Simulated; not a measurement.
All numbers below come from DFT PBE, scalar-relativistic, plane waves, PAW. Settings: cutoff 420 eV, Γ-centred meshes spaced at most about 0.3 Å⁻¹ (2π included), Gaussian smearing. No spin polarisation.

These are static total energies at zero pressure.

Compare these two cells of Ge2TeO4, each relaxed at this level.

A.

```
Ge Te O
1.0
     5.64446    0.00000    0.00000
     0.00000    3.05034    4.77224
     0.00000   -3.05034    4.77224
Ge Te O
2 1 4
Direct
  0.50000 0.92067 0.92067
  0.00000 0.69315 0.69315
  0.00000 0.23203 0.23203
  0.74267 0.79603 0.79603
  0.25733 0.79603 0.79603
  0.00000 0.34275 0.84112
  0.00000 0.84112 0.34275
```

B.

```
Ge Te O
1.0
     7.40735   -1.63586    0.00000
     7.40735    1.63586    0.00000
    -1.18418    0.00000    4.74955
Ge Te O
2 1 4
Cartesian
  4.5300 0.0000 1.7958
  9.1005 0.0000 2.9538
  0.0000 0.0000 0.0000
  5.3666 0.0000 3.5402
  8.2639 0.0000 1.2094
  0.6852 0.0000 3.5714
  12.9453 0.0000 1.1781
```

**Question.** Which is lower in energy, and by how much?

**Answer.** B is lower, by 36 meV/atom. A has space group Amm2 (No. 38), 23.5 Å³/atom and a gap of 0.57 eV on its mesh; B has space group C2/m (No. 12), 16.4 Å³/atom and a gap of 0.57 eV. Counting O atoms around Ge and Te (those within 1.25 times the shortest such distance or 1.15 times the sum of covalent radii, 1.27 where that leaves under three; a slash parts the counts of unlike sites), A has Ge 2/4, Te 2 and B has Ge 3, Te 6. In A, Ge on its first site has 2 O at 1.81 Å; around Te lie 2 O at 2.03 Å; O on its first site is surrounded by 2 Ge at 1.75–1.81 Å; 2 more sites not described. In B, Ge is surrounded by 3 O at 1.93–2.02 Å; Te is surrounded by 6 O at 2.21 Å; O on its first site has 1 Ge at 1.93 Å and 2 Te at 2.21 Å; 1 more site not described. Both come from invented guesses. The lowest form computed isn't among them: it has space group P1 (No. 1), 25.2 Å³/atom and lies 213 meV/atom below the best shown.

Weakly bound directions are ill-defined at this level, which has no dispersion term (Amm2, C2/m), and this can change margins and order among such cells. These runs have no spin–orbit coupling, which can matter for Te. Kohn–Sham gaps at this level usually fall short of measured ones. The missing spin–orbit coupling can work the other way here. Cells relaxed within their symmetry can be saddle points. Some structure types and database cells were kept out of the candidates from the start, so a known form may be missing.
